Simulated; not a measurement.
## SiO2 (Cc)

All numbers below come from an electronic-structure code, DFT PBE, scalar-relativistic, plane waves, PAW.

Plane waves to 420 eV, a k mesh through Γ of 6×6×4 on the computed 12-atom cell and Gaussian smearing (0.02 eV); no spin polarisation.

The structure is relaxed at this level of theory with its symmetry kept, and needn't be the ground state of this composition.

```cif
data_structure
_symmetry_space_group_name_H-M 'P 1'
_symmetry_Int_Tables_number 1
_cell_length_a 5.0725
_cell_length_b 5.0725
_cell_length_c 8.8379
_cell_angle_alpha 106.254
_cell_angle_beta 106.254
_cell_angle_gamma 61.000
_cell_volume 188.10
loop_
_atom_site_label
_atom_site_type_symbol
_atom_site_fract_x
_atom_site_fract_y
_atom_site_fract_z
_atom_site_occupancy
Si1 Si 0.64880 0.10121 0.37589 1
Si2 Si 0.10121 0.64880 0.87589 1
Si3 Si 0.26849 0.73071 0.25069 1
Si4 Si 0.73071 0.26849 0.75069 1
O1 O 0.50190 0.38182 0.27756 1
O2 O 0.82646 0.94598 0.80216 1
O3 O 0.22028 0.74828 0.06356 1
O4 O 0.74828 0.22028 0.56356 1
O5 O 0.40571 0.96825 0.35934 1
O6 O 0.96825 0.40571 0.85934 1
O7 O 0.94598 0.82646 0.30216 1
O8 O 0.38182 0.50190 0.77756 1
```

- Space group: Cc (No. 9)
- Volume per atom: 105.8 bohr³
- Formation energy from the elements' standard states (uncorrected): -2.785 eV/atom
- Kohn–Sham band gap: 5.55 eV, indirect from Y2 to Γ
- Orbital (Löwdin) character of the top 1 eV of the valence band: O 2p 97 %
- Orbital (Löwdin) character of the lowest 1 eV of the conduction band: Si 3s 41 %, O 2s 19 %, Si 3p 16 %, unprojected 20 %
- Electron masses at the edge by direction of the standard setting (m_e; one valley, along these axes only; no spin-orbit coupling): x: 0.55; y: 0.55; z: 0.55
- Hole masses at the edge by direction of the standard setting (m_e; one valley, along these axes only; no spin-orbit coupling): x: 6.2; y: 1.5; z: 1.4

The cell was found from a structure generator's guess, not taken from experiment. Kohn–Sham gaps at this level usually fall short of measured ones. Löwdin shares on free-atom orbitals overweight diffuse shells in the empty bands.

Wall time of the runs with 12 atoms in the input, where recorded: PBE cell relaxation, 22 s; PBE single point, 86 s. They ran on 4 threads of Arm Neoverse V1. Launch command: `dft run input.yaml --threads 4 --pin off --max-ram 8192MiB --backend cpu --events-out ev --progress --plain --runs-dir out`. The times give a sense of scale, and aren't a controlled comparison. The hosts were shared, and the program was a development build.
